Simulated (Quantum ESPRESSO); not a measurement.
**SiC: single point with PBE**

SiC:

```
Si C
1.0
     0.00000    2.41751    2.41751
     2.41751    0.00000    2.41751
     2.41751    2.41751    0.00000
Si C
1 1
Direct
  0.98477 0.99165 0.00825
  0.50584 0.49609 0.50746
```

The cell was built by a generator and needn't be a form met in nature.

The cell isn't the ideal one: atoms moved at random, drawn with an rms of 0.05 Å.

| Item | Value |
| --- | --- |
| Program | Quantum ESPRESSO 7.5 |
| Task | single point |
| Functional | PBE |
| Potentials or basis | SSSP 1.3 efficiency PBE |
| Cutoff | 748 eV |
| Density cutoff | 5987 eV |
| k mesh | 10 × 10 × 10 |
| Occupations | fermi-dirac, width 0.05 eV |
| Spin | no spin polarisation |

```
Pressure               : -38.2 GPa
Largest force          : 0.348 eV/Å
Band gap on the k mesh : none (metal or under the smearing width)
```

Forces on the atoms (eV/Å):
```
Si  -0.039 -0.217 -0.270
C    0.039  0.217  0.270
```

Stress tensor (GPa, compression positive):
```
-38.41   0.02   0.02
  0.02 -38.22   0.13
  0.02   0.13 -38.11
```

Levels at points of the mesh, in eV from the Fermi level:
```
             k point  band 1  band 2  band 3  band 4  band 5  band 6  band 7  band 8
  (0.00, 0.00, 0.00)  -13.13    0.13    0.15    0.16    0.31    7.50    7.52    7.64
 (0.00, 0.00, -0.50)   -9.93   -8.05    0.02    0.03    3.09    3.57    3.61    4.62
(0.00, -0.50, -0.50)   -9.29   -5.59   -3.41   -2.36   -2.32    4.47    8.77    8.83
  (0.50, 0.50, 0.50)   -9.95   -8.02    0.01    0.05    3.08    3.56    3.61    4.58
 (-0.50, 0.00, 0.00)   -9.95   -8.03    0.01    0.05    3.09    3.56    3.62    4.59
 (0.00, -0.50, 0.00)   -9.93   -8.05    0.02    0.04    3.09    3.57    3.61    4.62
(-0.50, 0.00, -0.50)   -9.29   -5.61   -3.39   -2.34   -2.33    4.49    8.78    8.79
(-0.50, -0.50, 0.00)   -9.28   -5.63   -3.37   -2.34   -2.34    4.50    8.77    8.78
```

Wall time 72 s on 1 thread of Arm Neoverse V1 (shared host), peak memory 0.23 GiB.

Caveat: the cell as given lies far from equilibrium.
